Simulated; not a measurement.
## Structure relaxation of Y2C

Level of theory: DFT PBE, scalar-relativistic, plane waves, PAW. Cutoff 420 eV, Γ-centred k mesh, Gaussian smearing, no spin polarisation in the final step.

Y2C was placed on the MoSi2 (C11b) structure type (I4/mmm, No. 139), with C in place of Mo, Y in place of Si, at a guessed volume.

```yaml
crystal:
  lattice:
    - [-1.90892, 1.90892, 4.68281]
    - [1.90892, -1.90892, 4.68281]
    - [1.90892, 1.90892, -4.68281]
  atoms:
    - { symbol: Y, position: [0.66500, 0.66500, 0.00000] }
    - { symbol: Y, position: [0.33500, 0.33500, 0.00000] }
    - { symbol: C, position: [0.00000, 0.00000, 0.00000] }
```

Cell and atoms relax at zero pressure; the relaxation can't lower the symmetry of the start. After a coarse first stage the cell is made exact in the group found at 0.06 Å.

The zero of energy is the elements' standard structures at the same level; no fitted shifts are applied.

(1) Describe the relaxed structure.

(2) What are its volume, energy, density and gap?

Results:

(1) It keeps I4/mmm (No. 139), but not the shape of the type it started on. Conventional cell: a = 3.180 Å, c = 12.124 Å. Y is coordinated by 4 C at 2.64 Å, 1 Y at 2.77 Å and 4 Y at 3.18 Å; around C lie 8 Y at 2.64 Å and 4 C at 3.18 Å.

```xyz
3
Lattice="-1.5900 1.5900 6.0621 1.5900 -1.5900 6.0621 1.5900 1.5900 -6.0621" Properties=species:S:1:pos:R:3 pbc="T T T"
Y     0.0000    0.0000    7.4446
Y     0.0000    0.0000    4.6795
C     0.0000    0.0000    0.0000
```

(2) The volume per atom is 20.43 Å³ and the density is 5.14 g/cm³. The energy over the elements is 0.25 eV/atom. The gap on the 20×20×20 mesh is 0 eV (a metal).

The final run used a 20×20×20 mesh on its 3-atom cell and 0.10 eV smearing. The k mesh leaves about 4 meV/atom of noise in metals. A structure relaxed within its symmetry needn't be a true minimum. The steps took about 2.9 core-minutes in all.